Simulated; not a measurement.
# LaTe2: testing the settings of Wannier runs

Aim: run 2 Wannier inputs for LaTe2 as typed, and read from each log whether it ends well.

Computed with an electronic-structure code (plane waves, PAW; the settings change from run to run, as each input shows, unless a step's input says otherwise).

4 further runs of the same task are left out: 4 that didn't finish.

### 1 The structure to begin with

It takes space group P4/nmm (No. 129, tetragonal). The conventional cell has a = 4.581 Å, b = 4.581 Å, c = 9.262 Å, α = 90.00°, β = 90.00°, γ = 90.00°. La (site symmetry 4mm) is surrounded by 9 Te at 3.34 to 3.41 Å. Te (site symmetry -4m2) is surrounded by 4 Te at 3.24 Å and 4 La at 3.41 Å. Around Te (site symmetry 4mm) lie 5 La at 3.34 to 3.35 Å.

Structure file:

```cif
data_structure
_symmetry_space_group_name_H-M 'P4/nmm:1'
_symmetry_Int_Tables_number 129
_cell_length_a 4.5809
_cell_length_b 4.5809
_cell_length_c 9.2621
_cell_angle_alpha 90.000
_cell_angle_beta 90.000
_cell_angle_gamma 90.000
_cell_volume 194.36
loop_
_atom_site_label
_atom_site_type_symbol
_atom_site_symmetry_multiplicity
_atom_site_Wyckoff_symbol
_atom_site_fract_x
_atom_site_fract_y
_atom_site_fract_z
_atom_site_occupancy
La1 La 2 c 0.50000 0.00000 0.27313 1
Te1 Te 2 a 0.00000 0.00000 0.00000 1
Te2 Te 2 c 0.50000 0.00000 0.63335 1
```

Cell and atoms come from an earlier r2SCAN relaxation. No run includes spin-orbit coupling, which matters for La, Te.

### 2 Input 1

Input file input.yaml:

```yaml
crystal:
  lattice:
    - [4.5808582197, 0.0, 0.0]
    - [0.0, 4.5808582197, 0.0]
    - [0.0, 0.0, 9.2621116814]
  atoms:
    - { symbol: La, position: [0.5, 0.0, 0.2731285546] }
    - { symbol: La, position: [0.0, 0.5, 0.7268714454] }
    - { symbol: Te, position: [0.0, 0.0, 0.0] }
    - { symbol: Te, position: [0.5, 0.5, 0.0] }
    - { symbol: Te, position: [0.5, 0.0, 0.633349117] }
    - { symbol: Te, position: [0.0, 0.5, 0.366650883] }
kpoints:
  mp_grid: { grid: [4, 4, 2] }
  band_path:
    path:
      - [[0.0, 0.0, 0.0], [-1.98021968658e-51, 0.5, 0.0], [0.5, 0.5, 0.0], [0.0, 0.0, 0.0], [0.0, 0.0, 0.5], [-1.98021968658e-51, 0.5, 0.5], [0.5, 0.5, 0.5], [0.0, 0.0, 0.5]]
      - [[-1.98021968658e-51, 0.5, 0.0], [-1.98021968658e-51, 0.5, 0.5]]
      - [[0.5, 0.5, 0.0], [0.5, 0.5, 0.5]]
    npoints: 10
hamiltonian:
  xc: pbe
scf:
  occupations: { method: fermi_dirac, width: 0.02 }
  n_extra_bands: 24
output:
  forces: false
  stress: false
  eigenvalues: true
  wannier:
    kmesh: [4, 4, 2]
    projections:
      - { species: Te, l: s, shell: 5 }
      - { species: Te, l: p, shell: 5 }
      - { species: La, l: s, shell: 6 }
      - { species: La, l: p, shell: 6 }
    minimise: true
    write_hr: true
    conv_tol: 1.0e-08
    max_iter: 3000
    disentanglement: { window: [-13.9, 28.1], frozen_window: [4.1, 13.6] }
```

Launch:

```console
> dft run input.yaml --threads 4 --pin off --max-ram 5529MiB --backend cpu --events-out ev --progress --plain --runs-dir out
```

The program printed:

```text
Warning: RAYON_NUM_THREADS=4 ignored (pool sized by the plan → 4); use --threads N
La: projections on atomic orbitals take those of the free atom [Kr 4d10] 4f0 5s2 5p6 5d1 6s2, of charge +0.00 (hamiltonian.pseudopotentials.projection_atoms); the dataset's partial waves leave at most 1.9e-5 of an orbital's norm unspanned inside its sphere
La: the file doesn't list 6p, so it is added from the neutral free atom; the dataset's partial waves leave at most 2.1e-4 of an orbital's norm unspanned inside its sphere
scf.n_extra_bands = 24 over 43 filled bands (N_el = 86.0): the run solves 67 bands
Engine: dft, aarch64-unknown-linux-gnu
Pseudopotentials: kind: paw
Pseudopotential: La, paw, valence charge 11, recommended cutoff 420 eV (normal), La.paw
Pseudopotential: Te, paw, valence charge 16, recommended cutoff 420 eV (normal), Te.paw
Functional definition: PBE
  parameter kappa = 0.804
  parameter beta = 0.06672455060314922
  exchange = pbe_x(kappa = kappa, mu = beta*pi^2/3)
  correlation = pbe_c(beta = beta)
Crystal: 6 atoms, lattice volume = 194.359 Å³
Basis set: ecut = 420 eV, 3799 PW (Γ)
Bands: 67, of which v1, the nominal top of the filled ones, is band 43 counted from 1 (42 counted from 0)
Symmetry: 16 space group operations
Space group: P4/nmm (ITA 129), of the structure as read, at distance tolerance 5.8e-5 Å
k-points: 12 of 32
Non-local potential: La, projectors of the file, l = 0: 3, l = 1: 2, l = 2: 2, l = 3: 3
Non-local potential: Te, projectors of the file, l = 0: 2, l = 1: 2, l = 2: 2, l = 3: 2
PAW form: soft (Blöchl's): semilocal exchange-correlation on the pseudo side does not see the compensation charge
PAW one-centre angular grid: La, 590 points (default); XC on 64 Gauss nodes
PAW one-centre angular grid: Te, 590 points (default); XC on 64 Gauss nodes
Initial density: superposition of atomic densities (neutral atoms: chi_scale 0, normalization atom), corrected by the library's trained network
Initial wavefunctions: pseudopotential atomic-orbital guess
Functional: x = pbe(κ = 0.804, μ = 0.2195149727645171), c = pbe(β = 0.06672455060314922)
SCF iter   1: F=—  HF=-40428.372207 eV  |F-HF|=—  |Δ(HF+E_count)|=         —  Δρ=3.68e-3  dr2=2.92e-2  ethr=1.77e-3  ⟨swp⟩=6.2  Hψ=3221  notcnv=0  defer=2
preconditioner: auto → Resta (q_TF=auto, 2.382 Å⁻¹)  ε∞=3.8  [insulator: Δε(μ)=0.130 eV  Ē_g=10.374 eV  σ=0.020 eV  W_gap=0.91  n_scr=46 (ndim 8)  ℏωp=17.3 eV  f_vac=0.000  D(μ)=0.44/eV (n_scr^D=0)  ε∞_Penn≈3.8]
SCF iter   2: F=—  HF=-40428.371737 eV  |F-HF|=—  |Δ(HF+E_count)|=   4.71e-4  Δρ=2.01e-3  dr2=4.09e-3  ethr=3.39e-5  ⟨swp⟩=3.7  Hψ=1561  notcnv=0  defer=171
SCF iter   3: F=—  HF=-40428.374685 eV  |F-HF|=—  |Δ(HF+E_count)|=   2.95e-3  Δρ=7.26e-4  dr2=6.24e-4  ethr=4.75e-6  ⟨swp⟩=3.2  Hψ=1227  notcnv=0  defer=171
SCF iter   4: F=—  HF=-40428.375183 eV  |F-HF|=—  |Δ(HF+E_count)|=   4.98e-4  Δρ=1.37e-4  dr2=2.68e-5  ethr=7.26e-7  ⟨swp⟩=2.0  Hψ=865  notcnv=0  defer=171
SCF iter   5: F=—  HF=-40428.375279 eV  |F-HF|=—  |Δ(HF+E_count)|=   9.54e-5  Δρ=3.87e-5  dr2=3.39e-6  ethr=3.12e-8  ⟨swp⟩=2.0  Hψ=958  notcnv=0  defer=171
SCF iter   6: F=—  HF=-40428.375280 eV  |F-HF|=—  |Δ(HF+E_count)|=   1.04e-6  Δρ=1.03e-5  dr2=2.24e-7  ethr=3.94e-9  ⟨swp⟩=2.0  Hψ=902  notcnv=0  defer=171
SCF iter   7: F=-40428.375280 eV  HF=-40428.375280 eV  |F-HF|=1.52e-8  |Δ(HF+E_count)|=   1.38e-7  Δρ=2.95e-6  dr2=1.70e-8  ethr=1.16e-10  ⟨swp⟩=8.3  Hψ=3010  notcnv=0
SCF 1 converged in 7 iterations: F = -40428.375280 eV  dr2 = 1.70e-8
NSCF: frozen V_eff on 93 k-points
NSCF: frozen V_eff on 15 k-points
the Wannier pass solved 15 of the 32 points of its mesh, and has the states at the others by symmetry: states obtained by the crystal's operations at points that were solved too leave a residual of 3.46e-13 eV (read by the count's bands and the next), within 1.67e-5 eV
NSCF: frozen V_eff on 15 k-points
the Wannier pass solved 15 of the 32 points of its mesh, and has the states at the others by symmetry: states obtained by the crystal's operations at points that were solved too leave a residual of 5.32e-13 eV (read by the count's bands and the next), within 1.67e-5 eV
NSCF: frozen V_eff on 15 k-points
the Wannier pass solved 15 of the 32 points of its mesh, and has the states at the others by symmetry: states obtained by the crystal's operations at points that were solved too leave a residual of 5.58e-13 eV (read by the count's bands and the next), within 1.67e-5 eV
SCF converged after 7 iterations
Free energy (F): -40428.375280 eV
Harris-Foulkes:  -40428.375280 eV  (|F-HF|=1.52e-8)
Internal energy: -40428.374051 eV  (E = F + TS)
E sigma→0 (E₀):  -40428.374665 eV
Entropy (-TS):   -0.001229 eV (-0.205 meV/atom)
Fermi energy:    10.579844 eV
--- Per-component energies (eV) ---
  E_band       = -1030.377338
  E_kinetic    = 1103.568061
  E_local      = -5646.580393  (includes V_loc(G=0)·N_el)
  E_nonlocal   = -1046.325153
  E_hartree    = 3461.571438
  E_xc         = -776.074149
  E_vxc        = -712.194946  (∫ρ·V_xc dr)
  E_paw        = -29485.651109  (= ΣΔE_a)
  E_vpaw       = -1651.987759  (= ΣTr[D̂ρ^β])
  E_aug_tail   = -0.000694  (compensation charges beyond the density's cutoff)
  E_ewald      = -8038.882052
  E_smearing   = -0.001229  (= −TS)
  E_closure    = -0.000000  (closes the sum)
  Σ components = -40428.375280   (vs F -40428.375280, Δ=0.00e0)
--- Band table (eV; the first three rows and the last of 12) ---
  k-point 0: bands = ["-26.5661", "-26.5435", "-26.5151", "-26.4864", "-26.4445", "-26.4445", "-26.4313", "-26.4313", "-26.4170", "-26.3884", "-25.5868", "-25.5852", "-25.5762", "-25.5754", "-25.5563", "-25.5563", "-25.5550", "-25.5544", "-25.5544", "-25.5531", "-22.4834", "-22.4796", "-6.3598", "-6.1934", "-6.1607", "-6.1607", "-6.1452", "-6.1452", "-2.0919", "-0.1858", "0.1795", "1.1588", "6.3701", "6.4467", "6.4467", "7.4952", "8.4714", "8.5452", "8.5452", "9.6176", "9.6176", "10.3156", "10.6171", "11.3853", "11.3853", "11.7211", "11.9304", "12.1317", "12.1634", "12.1634", "12.1775", "12.2352", "12.2562", "12.4106", "12.4106", "12.4510", "12.4510", "12.4738", "12.5200", "12.5200", "12.5937", "12.7173", "13.2088", "13.2479", "13.2479", "13.4466", "14.3309"]
  k-point 1: bands = ["-26.5661", "-26.5435", "-26.5151", "-26.4864", "-26.4445", "-26.4445", "-26.4313", "-26.4313", "-26.4170", "-26.3884", "-25.5868", "-25.5852", "-25.5762", "-25.5754", "-25.5563", "-25.5563", "-25.5550", "-25.5544", "-25.5544", "-25.5531", "-22.4827", "-22.4803", "-6.2901", "-6.2696", "-6.1555", "-6.1555", "-6.1503", "-6.1503", "-2.0222", "-0.3642", "0.2643", "1.1589", "6.3711", "6.4491", "6.4491", "8.1797", "8.4270", "8.5044", "8.5044", "9.0926", "9.6862", "9.6862", "11.0335", "11.4402", "11.4402", "11.5253", "12.0262", "12.0931", "12.0931", "12.1807", "12.2388", "12.2663", "12.2706", "12.3650", "12.3650", "12.5095", "12.5095", "12.5572", "12.5572", "12.5916", "12.6054", "12.8975", "13.1120", "13.2322", "13.2597", "13.2597", "14.0204"]
  k-point 2: bands = ["-26.5546", "-26.5391", "-26.5190", "-26.4982", "-26.4427", "-26.4426", "-26.4334", "-26.4332", "-26.4127", "-26.3925", "-25.5867", "-25.5856", "-25.5758", "-25.5752", "-25.5562", "-25.5560", "-25.5548", "-25.5546", "-25.5545", "-25.5532", "-22.4798", "-22.4770", "-6.3134", "-6.2640", "-6.2544", "-6.1940", "-6.1460", "-6.1350", "-1.7318", "0.0078", "0.3212", "0.4586", "6.2141", "6.8792", "7.0793", "7.5535", "8.0352", "8.2435", "8.3379", "8.8278", "8.9750", "10.0221", "10.1970", "10.3802", "11.5562", "11.8460", "11.9476", "12.1712", "12.1750", "12.1871", "12.2275", "12.2818", "12.2856", "12.3230", "12.3345", "12.3374", "12.3897", "12.4404", "12.6074", "12.6725", "12.7463", "12.9530", "13.0402", "13.6693", "14.1451", "14.5412", "14.6883"]
  k-point 11: bands = ["-26.5307", "-26.5307", "-26.5283", "-26.5283", "-26.4462", "-26.4462", "-26.4302", "-26.4302", "-26.3984", "-26.3984", "-25.5874", "-25.5874", "-25.5748", "-25.5748", "-25.5566", "-25.5566", "-25.5543", "-25.5543", "-25.5534", "-25.5534", "-22.4677", "-22.4677", "-6.2945", "-6.2945", "-6.2872", "-6.2872", "-6.1952", "-6.1952", "-0.4830", "-0.4830", "0.1327", "0.1327", "5.0527", "5.0527", "7.3083", "7.3083", "7.7273", "7.7273", "8.7336", "8.7336", "8.9993", "8.9993", "12.0959", "12.0959", "12.0974", "12.0974", "12.1154", "12.1154", "12.1835", "12.1835", "12.2195", "12.2195", "12.3310", "12.3310", "12.3324", "12.3324", "13.0542", "13.0542", "13.1677", "13.1677", "13.3669", "13.3669", "14.0030", "14.0030", "14.6785", "14.6785", "14.8937"]
WARN: one of the run's output files is refused, and neither it nor the files that depend on it are written in full: <dir> frozen window holds 34 > num_wann = 24 bands at ik = 0 (ik counts from 0, the k-points of the .win, .mmn and .eig files from 1)
Error: frozen window holds 34 > num_wann = 24 bands at ik = 0 (ik counts from 0, the k-points of the .win, .mmn and .eig files from 1)
```

Wall time 45 s (4 threads of Arm Neoverse V1, shared host); peak memory 0.93 GiB.

What is wrong: It ended in an error. The frozen window holds more states than there are functions. Fix: project on all shells that make up the frozen bands, or narrow the frozen window.

### 3 Input 2

Changes to input.yaml since step 2:

```diff
@@ -24,3 +24,3 @@
   occupations: { method: fermi_dirac, width: 0.02 }
-  n_extra_bands: 24
+  n_extra_bands: 6
 output:
@@ -31,7 +31,3 @@
     kmesh: [4, 4, 2]
-    projections:
-      - { species: Te, l: s, shell: 5 }
-      - { species: Te, l: p, shell: 5 }
-      - { species: La, l: s, shell: 6 }
-      - { species: La, l: p, shell: 6 }
+    projections: [{ species: Si, l: p }]
     minimise: true
@@ -39,3 +35,3 @@
     conv_tol: 1.0e-08
-    max_iter: 3000
-    disentanglement: { window: [-13.9, 28.1], frozen_window: [4.1, 13.6] }
+    max_iter: 1000
+    disentanglement: { window: [2.1, 21.1], frozen_window: [6.1, 13.1] }
```

Launch:

```console
> dft run input.yaml --threads 4 --pin off --max-ram 5529MiB --backend cpu --events-out ev --progress --plain --runs-dir out
```

The program printed:

```text
Error: inconsistent input (output.wannier.projections[].species, crystal.atoms): output.wannier: Si is not a species of this cell
```

It took 0.1 s on 4 threads of Arm Neoverse V1, shared host; peak memory 0.086 GiB.

**Diagnosis.** Refused before any calculation. The projections name an element that isn't in the cell. Cure: name an element of the cell.

### 4 How the runs ended

| input | settings | ended | fault | time |
| --- | --- | --- | --- | --- |
| 1 | PBE, 24 functions, 4×4×2, window -13.9 to 28.1 eV, frozen 4.1 to 13.6 eV | stopped by an error | the frozen window holds more states than there are functions | 45 s |
| 2 | PBE, 0 functions, 4×4×2, window 2.1 to 21.1 eV, frozen 6.1 to 13.1 eV | refused | the projections name an element that isn't in the cell | 0.1 s |

**Reading.** 1 stopped by an error, 1 refused. No run passed without a fault or warning, so no result is quoted.
